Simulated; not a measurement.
input.yaml

```yaml
crystal:
  lattice:
    - [3.6882444582, 0.0, 0.0]
    - [-1.8441222291, 3.1941133962, 0.0]
    - [0.0, 0.0, 2.2705402157]
  atoms:
    - { symbol: Be, position: [0.0, 0.0, 0.0] }
    - { symbol: Be, position: [0.3333333333, 0.6666666667, 0.5] }
    - { symbol: Be, position: [0.6666666667, 0.3333333333, 0.5] }
hamiltonian:
  xc: revpbe
  pseudopotentials:
    kind: paw
    paw:
      Be: "pseudopotentials/Be.paw"
basis:
  ecutwfc: 420
  fft_grid_basis: typed
kpoints:
  mp_grid: { grid: [11, 11, 16], shift: [0, 0, 0] }
magnetization:
  spin_polarized: false
scf:
  occupations: { method: fermi_dirac, width: 0.1 }
  lower_state_search: "off"
output:
  stress: true
  write_density: true
  write_potential: true
  elf: true
  volumetric_format: npy
```

and its output:

```
Engine: dft, x86_64-unknown-linux-gnu
Pseudopotentials: kind: paw
Pseudopotential: Be, paw, valence charge 2, recommended cutoff 420 eV (normal) 
Functional definition: revPBE
  parameter kappa = 1.245
  parameter beta = 0.06672455060314922
  exchange = pbe_x(kappa = kappa, mu = beta*pi^2/3)
  correlation = pbe_c(beta = beta)
Crystal: 3 atoms, lattice volume = 26.748 Å³
Basis set: ecut = 420 eV, 511 PW (Γ)
Bands: 7, of which v1, the nominal top of the filled ones, is band 3 counted from 1 (2 counted from 0)
Symmetry: 24 space group operations
Space group: P6/mmm (ITA 191), of the structure as read, at distance tolerance 3.0e-5 Å
k-points: 144 of 1936
Non-local potential: Be, projectors of the file, l = 0: 2, l = 1: 2, l = 2: 1
PAW form: soft (Blöchl's): semilocal exchange-correlation on the pseudo side does not see the compensation charge
PAW frozen core: Be, regenerated for the run's functional, and the local potential with it (the file was generated under x = pbe(κ = 0.804, μ = 0.2195149727645171), c = pbe(β = 0.06672455060314922))
PAW one-centre angular grid: Be, 110 points (default); XC on 64 Gauss nodes
Initial density: superposition of atomic densities (neutral atoms: chi_scale 0, normalization atom), corrected by the library's trained network
Initial wavefunctions: pseudopotential atomic-orbital guess
Functional: x = revpbe(κ = 1.245, μ = 0.2195149727645171), c = pbe(β = 0.06672455060314922)
SCF iter   1: F=—  HF=-279.725908 eV  |F-HF|=—  |Δ(HF+E_count)|=         —  Δρ=2.13e-3  dr2=1.07e-3  ethr=1.77e-3  ⟨swp⟩=5.6  Hψ=7728  notcnv=0
SCF iter   2: F=—  HF=-279.725849 eV  |F-HF|=—  |Δ(HF+E_count)|=   5.82e-5  Δρ=1.29e-3  dr2=3.96e-4  ethr=1.79e-5  ⟨swp⟩=1.1  Hψ=2195  notcnv=0
SCF iter   3: F=—  HF=-279.725748 eV  |F-HF|=—  |Δ(HF+E_count)|=   1.02e-4  Δρ=9.97e-5  dr2=5.23e-6  ethr=6.61e-6  ⟨swp⟩=1.4  Hψ=1157  notcnv=0
SCF iter   4: F=—  HF=-279.725746 eV  |F-HF|=—  |Δ(HF+E_count)|=   1.67e-6  Δρ=2.58e-5  dr2=6.35e-8  ethr=8.71e-8  ⟨swp⟩=2.3  Hψ=1394  notcnv=0
iter 5 did not close the SCF: its close was put off for the readings that it lacked (scf_convergence_deferred on its scf_iter line)
SCF iter   5: F=-279.725746 eV  HF=-279.725746 eV  |F-HF|=1.57e-11  |Δ(HF+E_count)|=   1.74e-7  Δρ=2.86e-6  dr2=1.77e-9  ethr=1.06e-9  ⟨swp⟩=2.0  Hψ=1393  notcnv=0
SCF iter   6: F=-279.725746 eV  HF=-279.725746 eV  |F-HF|=1.71e-13  |Δ(HF+E_count)|=  5.21e-10  Δρ=1.41e-7  dr2=4.17e-12  ethr=2.95e-11  ⟨swp⟩=3.4  Hψ=3933  notcnv=0
SCF 1 converged in 6 iterations: F = -279.725746 eV  dr2 = 4.17e-12
SCF converged after 6 iterations
Free energy (F): -279.725746 eV
Harris-Foulkes:  -279.725746 eV  (|F-HF|=1.71e-13)
Internal energy: -279.704150 eV  (E = F + TS)
E sigma→0 (E₀):  -279.714948 eV
Entropy (-TS):   -0.021596 eV (-7.199 meV/atom)
Fermi energy:    7.644730 eV
--- Per-component energies (eV) ---
  E_band       = 14.819881
  E_kinetic    = 58.444782
  E_local      = 7.617429  (includes V_loc(G=0)·N_el)
  E_nonlocal   = 12.434407
  E_hartree    = 0.090400
  E_xc         = -57.726165
  E_vxc        = -60.159913  (∫ρ·V_xc dr)
  E_paw        = -180.415211  (= ΣΔE_a)
  E_vpaw       = -3.697622  (= ΣTr[D̂ρ^β])
  E_aug_tail   = -0.000002  (compensation charges beyond the density's cutoff)
  E_ewald      = -120.132023
  E_core_change = -0.017768  (= ΣΔE_core)
  E_smearing   = -0.021596  (= −TS)
  E_closure    = 0.000000  (closes the sum)
  Σ components = -279.725746   (vs F -279.725746, Δ=0.00e0)
--- Stress (GPa, compression-positive) ---
       -8.432260       0.000000       0.000000
        0.000000      -8.432260       0.000000
        0.000000       0.000000      -5.442011
  P = ⅓ Tr σ = -7.4355 GPa (-74.355 kbar)
--- Band table (eV; the first three rows and the last of 144) ---
  k-point 0: bands = ["-3.5987", "6.6447", "6.6447", "6.8513", "6.8513", "12.4596", "12.6404"]
  k-point 1: bands = ["-3.5116", "6.7476", "6.7476", "6.9612", "6.9612", "12.2592", "12.6100"]
  k-point 2: bands = ["-3.2505", "7.0543", "7.0543", "7.2906", "7.2906", "11.5482", "12.5229"]
  k-point 143: bands = ["3.7840", "4.4963", "5.2787", "7.2618", "7.6814", "9.4703", "14.9088"]
```

The revPBE equation of state behind this (3 atoms in its input) took 0.94 s on 2 threads (processor not recorded). The program was a development build.
